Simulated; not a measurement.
The calculation used DFT PBE, scalar-relativistic, plane waves, PAW. Settings: cutoff 420 eV, Γ-centred meshes spaced at most about 0.3 Å⁻¹, and about 0.25 Å⁻¹ or finer for metals (2π included), Gaussian smearing. No spin polarisation.

These are static total energies at zero pressure.

Question: Which of these relaxed structures of Ca₂Si₃N₃ is the lowest in energy?
A.

```cif
data_structure
_symmetry_space_group_name_H-M 'Amm2'
_symmetry_Int_Tables_number 38
_cell_length_a 10.2085
_cell_length_b 4.9341
_cell_length_c 8.4090
_cell_angle_alpha 90.000
_cell_angle_beta 90.000
_cell_angle_gamma 90.000
_cell_volume 423.56
loop_
_atom_site_label
_atom_site_type_symbol
_atom_site_symmetry_multiplicity
_atom_site_Wyckoff_symbol
_atom_site_fract_x
_atom_site_fract_y
_atom_site_fract_z
_atom_site_occupancy
Ca1 Ca 4 c 0.81781 0.50000 0.90543 1
Si1 Si 4 c 0.85575 0.50000 0.58831 1
Si2 Si 2 a 0.00000 0.50000 0.25029 1
N1 N 4 c 0.13515 0.50000 0.38474 1
N2 N 2 a 0.00000 0.50000 0.71279 1
```

B.

```cif
data_structure
_symmetry_space_group_name_H-M 'Fmm2'
_symmetry_Int_Tables_number 42
_cell_length_a 6.8294
_cell_length_b 7.2698
_cell_length_c 10.7494
_cell_angle_alpha 90.000
_cell_angle_beta 90.000
_cell_angle_gamma 90.000
_cell_volume 533.69
loop_
_atom_site_label
_atom_site_type_symbol
_atom_site_symmetry_multiplicity
_atom_site_Wyckoff_symbol
_atom_site_fract_x
_atom_site_fract_y
_atom_site_fract_z
_atom_site_occupancy
Ca1 Ca 8 c 0.50000 0.28220 0.92353 1
Si1 Si 8 d 0.71165 0.00000 0.71714 1
Si2 Si 4 a 0.00000 0.00000 0.61147 1
N1 N 8 d 0.73740 0.00000 0.87235 1
N2 N 4 a 0.50000 0.00000 0.63272 1
```

C.

```cif
data_structure
_symmetry_space_group_name_H-M 'R32:H'
_symmetry_Int_Tables_number 155
_cell_length_a 7.0192
_cell_length_b 7.0192
_cell_length_c 8.4448
_cell_angle_alpha 90.000
_cell_angle_beta 90.000
_cell_angle_gamma 120.000
_cell_volume 360.33
loop_
_atom_site_label
_atom_site_type_symbol
_atom_site_symmetry_multiplicity
_atom_site_Wyckoff_symbol
_atom_site_fract_x
_atom_site_fract_y
_atom_site_fract_z
_atom_site_occupancy
Ca1 Ca 6 c 0.00000 0.00000 0.81985 1
Si1 Si 9 e 0.80674 0.80674 0.50000 1
N1 N 9 d 0.35927 0.02593 0.33333 1
```

Answer: C. The next of these, B, lies 115 meV/atom higher. Forms: C R32; B Fmm2; A Amm2. C holds Si–Si units of three or more atoms (shortest 2.35 Å); B holds Si–Si units of three or more atoms (shortest 2.27 Å) (bonds between like non-metal atoms; other contacts aren't counted). All come from invented guesses.

No dispersion correction is applied, so the spacing and binding between layers, chains or molecules are poorly described (Amm2), and this can change margins and order among such cells. In R32, Fmm2, Amm2 an odd number of electrons in the primitive cell allows no gap without spin; a larger cell or a magnetic state could open one. A magnetic state wasn't ruled out in cells without spin, among them R32, Fmm2, Amm2. Cells relaxed within their symmetry can be saddle points. Some candidate types were left out of the draw beforehand, so a known form may be missing.
